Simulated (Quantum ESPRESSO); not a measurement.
Set up this calculation in Quantum ESPRESSO 7.5, as the native input.

| Property | Result |
| --- | --- |
| Task | single point |
| Functional | PBEsol |
| Potentials or basis | GBRV 1.5 PBEsol |
| Cutoff | 612 eV |
| Density cutoff | 4898 eV |
| k mesh | 8 × 8 × 5 |
| Occupations | fermi-dirac, width 0.05 eV |
| Spin | no spin polarisation |
| Mixing beta | 0.5 |
| Most SCF iterations | 120 |
| SCF threshold | 8e-10 Ry |

The system is CdO.

```
Cd O
1.0
     3.17400    0.00000    0.00000
    -1.58700    2.74876    0.00000
     0.00000    0.00000    5.11300
Cd O
2 2
Direct
  0.33333 0.66667 0.00000
  0.66667 0.33333 0.50000
  0.33333 0.66667 0.38000
  0.66667 0.33333 0.88000
```

Measurements of this composition are mostly on another form, of space group No. 225.

The input as run:

pw.in

```
&CONTROL
  calculation = 'scf'
  prefix = 'pwscf'
  outdir = './tmp'
  pseudo_dir = './pseudo'
  tprnfor = .true.
  tstress = .true.
  disk_io = 'nowf'
/
&SYSTEM
  ibrav = 0
  nat = 4
  ntyp = 2
  ecutwfc = 45
  ecutrho = 360
  nbnd = 26
  occupations = 'smearing'
  smearing = 'fd'
  degauss = 0.00367493
/
&ELECTRONS
  conv_thr = 8d-10
  electron_maxstep = 120
  mixing_beta = 0.5
/
ATOMIC_SPECIES
Cd   112.4140 cd_pbesol_v1.uspp.F.UPF
O     15.9990 o_pbesol_v1.2.uspp.F.UPF
CELL_PARAMETERS angstrom
   3.1740000000    0.0000000000    0.0000000000
  -1.5870000000    2.7487646316    0.0000000000
   0.0000000000    0.0000000000    5.1130000000
ATOMIC_POSITIONS crystal
Cd     0.3333333333    0.6666666667    0.0000000000
Cd     0.6666666667    0.3333333333    0.5000000000
O      0.3333333333    0.6666666667    0.3800000000
O      0.6666666667    0.3333333333    0.8800000000
K_POINTS automatic
8 8 5 0 0 0
```

Potentials or basis: GBRV 1.5 PBEsol.

Launch:

```bash
$ OMP_NUM_THREADS=1 pw.x -in pw.in > pw.out
```

It gave:

```json
{
  "Pressure": "95.6 GPa",
  "Band gap on the k mesh": "none (metal or under the smearing width)"
}
```

Caveat: the pressure on the cell as given is tens of GPa.

Wall time 14 s on 1 thread of Intel(R) Xeon(R) 6975P-C (Granite Rapids), on a shared host, peak memory 0.18 GiB.
